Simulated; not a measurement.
Space group I4/mmm (No. 139). a = 4.271 Å, b = 4.271 Å, c = 8.563 Å, α = 90.00°, β = 90.00°, γ = 90.00°
```
atom  site  symmetry       x       y       z
  Mg    2b     4/mmm  0.5000  0.5000  0.0000
  Mg    4d      -4m2  0.5000  0.0000  0.2500
  Zn    2a     4/mmm  0.0000  0.0000  0.0000
   O    4e       4mm  0.5000  0.5000  0.2453
   O    4c      mmm. 0.5000  0.0000  0.0000
```

Equation of state of this Mg₃ZnO₄ structure (not necessarily the ground state), with shape and atoms relaxed at each volume where symmetry leaves them free. All numbers below come from DFT PBE, scalar-relativistic, plane waves, PAW.

Settings: cutoff 420 eV, Γ-centred mesh 10×10×10 on the computed 8-atom cell, Gaussian smearing of 0.02 eV; no spin polarisation.

| V (Å³/atom) | E − E(largest V) (meV/atom) | P (GPa) | gap on mesh (eV) |
| --- | --- | --- | --- |
| 8.883 | 29.17 | 17.59 | 2.89 |
| 9.176 | 3.42 | 10.77 | 2.71 |
| 9.469 | -10.81 | 4.95 | 2.53 |
| 9.761 | -15.21 | -0.02 | 2.37 |
| 10.054 | -11.19 | -4.27 | 2.21 |
| 10.347 | 0.00 | -7.90 | 2.07 |

**Question.** Fit a third-order Birch–Murnaghan equation, E = E0 + (9V0B0/16)·[(x − 1)³B0' + (x − 1)²(6 − 4x)] with x = (V0/V)^(2/3), to E(V).

**Answer.** V0 = 9.76 Å³/atom, B0 = 153 GPa, B0' = 4.2.

The cell was found from a proposed guess, not taken from experiment.

Time and hardware: of two of the runs behind this (PBE cell relaxation; inputs of 8 atoms), the shorter took 19 s of wall time and the longer 93 s, on one thread of Intel Xeon at 2.7 GHz. Launch command: `dft run input.yaml --threads 1 --pin off --max-ram 2560MiB --backend cpu --events-out ev --progress --plain --runs-dir out`. The hosts were shared with other jobs. The program was a development build.
